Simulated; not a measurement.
Theory: DFT PBE, scalar-relativistic, plane waves, PAW. Settings: cutoff 420 eV, Γ-centred meshes spaced at most about 0.3 Å⁻¹, and about 0.25 Å⁻¹ or finer for metals (2π included), Gaussian smearing. No spin polarisation.

Temperature and zero-point effects are left out.

Two forms of Ca₄Si₃N were relaxed alike.

A.

```cif
data_structure
_symmetry_space_group_name_H-M 'Pmm2'
_symmetry_Int_Tables_number 25
_cell_length_a 3.7481
_cell_length_b 4.4441
_cell_length_c 10.2790
_cell_angle_alpha 90.000
_cell_angle_beta 90.000
_cell_angle_gamma 90.000
_cell_volume 171.21
loop_
_atom_site_label
_atom_site_type_symbol
_atom_site_symmetry_multiplicity
_atom_site_Wyckoff_symbol
_atom_site_fract_x
_atom_site_fract_y
_atom_site_fract_z
_atom_site_occupancy
Ca1 Ca 1 d 0.50000 0.50000 0.86114 1
Ca2 Ca 1 b 0.00000 0.50000 0.12631 1
Ca3 Ca 1 a 0.00000 0.00000 0.66607 1
Ca4 Ca 1 c 0.50000 0.00000 0.35943 1
Si1 Si 1 b 0.00000 0.50000 0.43221 1
Si2 Si 1 d 0.50000 0.50000 0.57902 1
Si3 Si 1 c 0.50000 0.00000 0.03592 1
N1 N 1 a 0.00000 0.00000 0.93990 1
```

B.

```cif
data_structure
_symmetry_space_group_name_H-M 'P4mm'
_symmetry_Int_Tables_number 99
_cell_length_a 4.9847
_cell_length_b 4.9847
_cell_length_c 7.4209
_cell_angle_alpha 90.000
_cell_angle_beta 90.000
_cell_angle_gamma 90.000
_cell_volume 184.39
loop_
_atom_site_label
_atom_site_type_symbol
_atom_site_symmetry_multiplicity
_atom_site_Wyckoff_symbol
_atom_site_fract_x
_atom_site_fract_y
_atom_site_fract_z
_atom_site_occupancy
Ca1 Ca 2 c 0.50000 0.00000 0.97323 1
Ca2 Ca 2 c 0.50000 0.00000 0.45350 1
Si1 Si 1 b 0.50000 0.50000 0.72014 1
Si2 Si 1 a 0.00000 0.00000 0.19609 1
Si3 Si 1 a 0.00000 0.00000 0.73728 1
N1 N 1 b 0.50000 0.50000 0.49303 1
```

Question: Which is lower in energy, and by how much?

Answer: B is lower, by 103 meV/atom. A has space group Pmm2 (No. 25), 21.4 Å³/atom and no gap on its mesh; B has space group P4mm (No. 99), 23.0 Å³/atom and no gap. Counting Ca or Si atoms around N (for each partner element, those within 1.25 times its shortest distance or 1.15 times the sum of covalent radii, where it is the nearest in units of that sum or under 1.3), A has N 9 and B has N 5. A holds Si–Si chains (shortest 2.41 Å); in B the shortest Si–Si distance is 3.40 Å. The lower one is the more open, so pressure narrows the difference. In A, Ca on its first site has 3 Si at 2.86–2.90 Å, 4 N at 3.02 Å, 2 Ca at 3.31 Å, 4 Ca at 3.53 Å and 2 Ca at 3.75 Å; around Si on its first site lie 2 Si at 2.41 Å and 7 Ca at 3.00–3.27 Å; N has 2 Si at 2.12 Å and 7 Ca at 2.81–3.02 Å; 5 more sites not described. In B, Ca on its first site has 6 Si at 2.99–3.12 Å; Si on its first site has 1 N at 1.69 Å, 8 Ca at 3.12–3.18 Å and 4 Si at 3.53 Å; N has 1 Si at 1.69 Å and 4 Ca at 2.51 Å; 3 more sites not described. Both come from invented guesses.

A magnetic state wasn't ruled out in cells without spin, among them Pmm2, P4mm. Cells relaxed within their symmetry can be saddle points.
